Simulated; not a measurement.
# HPt: the cost of one run

Computed, not measured: unnamed code, DFT, PBE, no spin polarisation, plane waves, PAW.

### Step 1. The structure

The structure is cubic, space group Fm-3m (No. 225). The conventional cell has a = 4.119 Å, b = 4.119 Å, c = 4.119 Å, α = 90.00°, β = 90.00°, γ = 90.00°. Pt (site symmetry m-3m) is surrounded by 6 H at 2.06 Å. Around H (site symmetry m-3m) lie 6 Pt at 2.06 Å.

Its coordinates follow in the input file.

Its first density is an earlier solution for the same cell, read from a checkpoint.

### Step 2. The calculation

input.yaml reads:

```yaml
crystal:
  lattice:
    - [0.0, 2.059441, 2.059441]
    - [2.059441, 0.0, 2.059441]
    - [2.059441, 2.059441, 0.0]
  atoms:
    - { symbol: Pt, position: [0.0, 0.0, 0.0] }
    - { symbol: H, position: [0.5, 0.5, 0.5] }
  symmetry: { tolerance: 0.0003 }
kpoints:
  mp_grid: { grid: [14, 14, 14], shift: [0, 0, 0] }
  band_path:
    path:
      - [0.0, 0.0, 0.0]
      - [0.5, 0.0, 0.5]
      - [0.625, 0.25, 0.625]
      - [0.375, 0.375, 0.75]
      - [0.0, 0.0, 0.0]
      - [0.5, 0.5, 0.5]
      - [0.5, 0.25, 0.75]
      - [0.5, 0.0, 0.5]
    npoints: 8
magnetization:
  spin_polarized: false
scf:
  occupations: { method: fermi_dirac }
  lower_state_search: "off"
  max_iter: 200
hamiltonian:
  pseudopotentials: { kind: paw }
  xc: pbe
basis:
  ecutwfc: 420
  fft_grid_basis: typed
output:
  forces: true
  stress: true
  eigenvalues: true
  bader: true
  populations: true
  elf: true
  write_potential: true
  volumetric_format: npy
  dos:
    e_range: [-12, 8]
    de: 0.05
    projected: { site_lists: { H: [H], Pt: [Pt] } }
checkpoint:
  read: saved_state
```

What time and memory should one allow on 1 thread of an Arm CPU, shared host?

About 15 s, with a peak of 0.28 GiB.
